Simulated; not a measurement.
# Property card for Al4Ni3Pt

Method: DFT PBE, scalar-relativistic, plane waves, PAW.

Plane waves to 420 eV, a k mesh through Γ of 6×6×14 on the computed 8-atom cell and Gaussian smearing (0.10 eV); no spin polarisation.

The structure is relaxed at this level of theory with its symmetry kept, and needn't be the ground state of this composition.

```
Al Ni Pt
1.0
     5.87524    0.00000    0.00000
     0.00000    5.87524    0.00000
     0.00000    0.00000    2.96822
Al Ni Pt
4 3 1
Cartesian
  4.3484 1.5269 1.4841
  4.3484 4.3484 1.4841
  1.5269 1.5269 1.4841
  1.5269 4.3484 1.4841
  0.0000 2.9376 0.0000
  2.9376 2.9376 0.0000
  2.9376 0.0000 0.0000
  0.0000 0.0000 0.0000
```

Task: Formation energy from the elements' standard states (uncorrected)?

Result: -0.714 eV/atom.

Task: Kohn–Sham band gap?

Result: none (metal).

Task: Density of states at the Fermi level?

Result: 3.4 states/eV per cell.

Task: Orbital (Löwdin) character within 0.5 eV of the Fermi level?

Result: Ni 3d 48 %, Al 3p 29 %, Pt 5d 10 %, unprojected 4 %.

Task: Bader charge by site (e)?

Result: Al (4 in the cell) 1.73, Ni (2 in the cell) -1.33, Ni (1 in the cell) -1.86, Pt (1 in the cell) -2.39.

Spin-orbit coupling is left out, which matters for the bands of heavy elements.

A magnetic start lost its moments in a first run, so spin was left out; other magnetic orders weren't tried.

The cell was found from a structure generator's guess, not taken from experiment. Löwdin shares on free-atom orbitals overweight diffuse shells.

Wall times with 8 atoms in the input, where recorded: PBE single point (2 runs), 45 s to 4.1 min each; PBE cell relaxation, 2.4 min. They ran on one thread of AMD EPYC 7R43 (Zen 3). Launch command: `dft run input.yaml --threads 1 --pin off --max-ram 2560MiB --backend cpu --events-out ev --progress --plain --runs-dir out`. Each time covers all that its run computed. The hosts were shared, so the times are rough. The program was a development build.
